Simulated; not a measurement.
Method: DFT PBE, scalar-relativistic, plane waves, PAW. All cells share a 420 eV cutoff and Γ-centred k meshes spaced at most about 0.3 Å⁻¹ (about 0.25 or finer for metals, 2π included). No spin polarisation in the final relaxations.

Each of these unrelaxed guesses is relaxed in cell and atoms within its symmetry. A guess keeps its type if space group and coordination stay and the shape of the cell changes little (axis ratios within about 15 %, angles within 6°); the volume may change.

1. InSe5

```cif
data_structure
_symmetry_space_group_name_H-M 'F-43m'
_symmetry_Int_Tables_number 216
_cell_length_a 8.6431
_cell_length_b 8.6431
_cell_length_c 8.6431
_cell_angle_alpha 90.000
_cell_angle_beta 90.000
_cell_angle_gamma 90.000
_cell_volume 645.66
loop_
_atom_site_label
_atom_site_type_symbol
_atom_site_symmetry_multiplicity
_atom_site_Wyckoff_symbol
_atom_site_fract_x
_atom_site_fract_y
_atom_site_fract_z
_atom_site_occupancy
In1 In 4 a 0.00000 0.00000 0.00000 1
Se1 Se 16 e 0.62500 0.12500 0.87500 1
Se2 Se 4 d 0.25000 0.25000 0.75000 1
```

2. MgZn2S3

```cif
data_structure
_symmetry_space_group_name_H-M 'I4/mmm'
_symmetry_Int_Tables_number 139
_cell_length_a 3.8080
_cell_length_b 3.8080
_cell_length_c 16.1561
_cell_angle_alpha 90.000
_cell_angle_beta 90.000
_cell_angle_gamma 90.000
_cell_volume 234.28
loop_
_atom_site_label
_atom_site_type_symbol
_atom_site_symmetry_multiplicity
_atom_site_Wyckoff_symbol
_atom_site_fract_x
_atom_site_fract_y
_atom_site_fract_z
_atom_site_occupancy
Mg1 Mg 2 b 0.50000 0.50000 0.00000 1
Zn1 Zn 4 e 0.50000 0.50000 0.33333 1
S1 S 2 a 0.00000 0.00000 0.00000 1
S2 S 4 e 0.50000 0.50000 0.16667 1
```

3. AlPd4

```cif
data_structure
_symmetry_space_group_name_H-M 'I4/mmm'
_symmetry_Int_Tables_number 139
_cell_length_a 4.9614
_cell_length_b 4.9614
_cell_length_c 6.3623
_cell_angle_alpha 90.000
_cell_angle_beta 90.000
_cell_angle_gamma 90.000
_cell_volume 156.61
loop_
_atom_site_label
_atom_site_type_symbol
_atom_site_symmetry_multiplicity
_atom_site_Wyckoff_symbol
_atom_site_fract_x
_atom_site_fract_y
_atom_site_fract_z
_atom_site_occupancy
Al1 Al 2 a 0.00000 0.00000 0.00000 1
Pd1 Pd 8 h 0.22789 0.22789 0.50000 1
```

4. ZrTi3C4

```cif
data_structure
_symmetry_space_group_name_H-M 'Cmmm'
_symmetry_Int_Tables_number 65
_cell_length_a 6.7959
_cell_length_b 9.6108
_cell_length_c 3.3979
_cell_angle_alpha 90.000
_cell_angle_beta 90.000
_cell_angle_gamma 90.000
_cell_volume 221.93
loop_
_atom_site_label
_atom_site_type_symbol
_atom_site_symmetry_multiplicity
_atom_site_Wyckoff_symbol
_atom_site_fract_x
_atom_site_fract_y
_atom_site_fract_z
_atom_site_occupancy
Zr1 Zr 2 b 0.50000 0.00000 0.00000 1
Ti1 Ti 2 a 0.00000 0.00000 0.00000 1
Ti2 Ti 4 f 0.25000 0.25000 0.50000 1
C1 C 4 i 0.50000 0.75000 0.00000 1
C2 C 4 h 0.75000 0.00000 0.50000 1
```

Task: Which keep their type?

Result: Guesses 1, 2 and 4 keep their type.

| guess | kept | start group | end group | V start (Å³/atom) | V end | b/a and c/a, end over start | nearest neighbours start | nearest neighbours end |
| --- | --- | --- | --- | --- | --- | --- | --- | --- |
| 1 | yes | F-43m | F-43m | 26.9 | 23.5 | 1.00, 1.00 | In 16, Se 6/16 | In 16, Se 6/16 |
| 2 | yes | I4/mmm | I4/mmm | 19.5 | 17.1 | 1.00, 1.00 | Mg 6, S 6, Zn 6 | Mg 6, S 6, Zn 6 |
| 3 | no | I4/mmm | I4/mmm | 15.7 | 18.4 | 1.00, 0.67 | Al 4, Pd 1 | Al 4, Pd 5 |
| 4 | yes | Cmmm | Cmmm | 13.9 | 10.9 | 1.00, 1.00 | C 6, Ti 6, Zr 6 | C 6, Ti 6, Zr 6 |

Neighbours count within 15 % of an atom's shortest distance; end groups are read at 0.02 Å (0.05 Å in metals).

In InSe5 F-43m an odd number of electrons in the primitive cell allows no gap without spin; a larger cell or a magnetic state could open one. A magnetic state wasn't ruled out in cells without spin, among them InSe5 F-43m. Cells relaxed within their symmetry can be saddle points.

In counts of neighbours, a slash parts the counts of unlike sites.

Time and hardware: 4 of the runs behind this (PBE cell relaxation; inputs of 5 to 8 atoms) took 2.5 to 4.5 min of wall time each, on one thread of Arm Neoverse V1. Launch command: `dft run input.yaml --threads 1 --pin off --max-ram 2560MiB --backend cpu --events-out ev --progress --plain --runs-dir out`. The hosts were shared, so the times are rough. The program was a development build.
